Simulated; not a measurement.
The calculation used an electronic-structure code, DFT PBE, scalar-relativistic, plane waves, PAW. All cells share a 420 eV cutoff and Γ-centred k meshes spaced about 0.3 Å⁻¹ or finer (0.25 for metals, 2π included). No spin polarisation.

All energies are static (0 K, no zero-point motion).

Compare these two cells of Mg2CdO3, each relaxed at this level.

A.

```cif
data_structure
_symmetry_space_group_name_H-M 'I4/mmm'
_symmetry_Int_Tables_number 139
_cell_length_a 3.1762
_cell_length_b 3.1762
_cell_length_c 13.3563
_cell_angle_alpha 90.000
_cell_angle_beta 90.000
_cell_angle_gamma 90.000
_cell_volume 134.74
loop_
_atom_site_label
_atom_site_type_symbol
_atom_site_symmetry_multiplicity
_atom_site_Wyckoff_symbol
_atom_site_fract_x
_atom_site_fract_y
_atom_site_fract_z
_atom_site_occupancy
Mg1 Mg 4 e 0.00000 0.00000 0.32977 1
Cd1 Cd 2 a 0.00000 0.00000 0.00000 1
O1 O 4 e 0.50000 0.50000 0.32509 1
O2 O 2 b 0.50000 0.50000 0.00000 1
```

B.

```cif
data_structure
_symmetry_space_group_name_H-M 'C2/c'
_symmetry_Int_Tables_number 15
_cell_length_a 5.4811
_cell_length_b 9.4636
_cell_length_c 5.4337
_cell_angle_alpha 90.000
_cell_angle_beta 109.665
_cell_angle_gamma 90.000
_cell_volume 265.41
loop_
_atom_site_label
_atom_site_type_symbol
_atom_site_symmetry_multiplicity
_atom_site_Wyckoff_symbol
_atom_site_fract_x
_atom_site_fract_y
_atom_site_fract_z
_atom_site_occupancy
Mg1 Mg 4 e 0.50000 0.91365 0.75000 1
Mg2 Mg 4 e 0.50000 0.75125 0.25000 1
Cd1 Cd 4 e 0.50000 0.57890 0.75000 1
O1 O 8 f 0.27672 0.09362 0.49196 1
O2 O 4 c 0.25000 0.75000 0.50000 1
```

**Question.** Which is lower in energy, and by how much?

**Answer.** B is lower, by 36 meV/atom. A has Mg and Cd ordered on rock salt sites, space group I4/mmm (No. 139), 11.2 Å³/atom and a gap of 1.14 eV on its mesh; B has Mg and Cd ordered on rock salt sites, space group C2/c (No. 15), 11.1 Å³/atom and a gap of 1.48 eV. Counting O atoms around Cd and Mg (those within 1.25 times the shortest such distance or 1.15 times the sum of covalent radii, 1.27 where that leaves under three), A and B both have Mg 6, Cd 6. Both come from trial cells of a structure search, whose lowest cell (Cmc2_1, 13.5 Å³/atom) lies 31 meV/atom below the lower of the two.

Kohn–Sham gaps at this level usually fall short of measured ones. Cells relaxed within their symmetry can be saddle points. Some candidate types were left out of the draw beforehand, so a known form may be missing.

Cost: 3 of the runs behind this (PBE cell relaxation; inputs of 6 to 12 atoms) took 57 s to 3.7 min of wall time each, on one thread of Arm Neoverse V2. Launch command: `dft run input.yaml --threads 1 --pin off --max-ram 2560MiB --backend cpu --events-out ev --progress --plain --runs-dir out`. The hosts were shared, and the program was a development build.
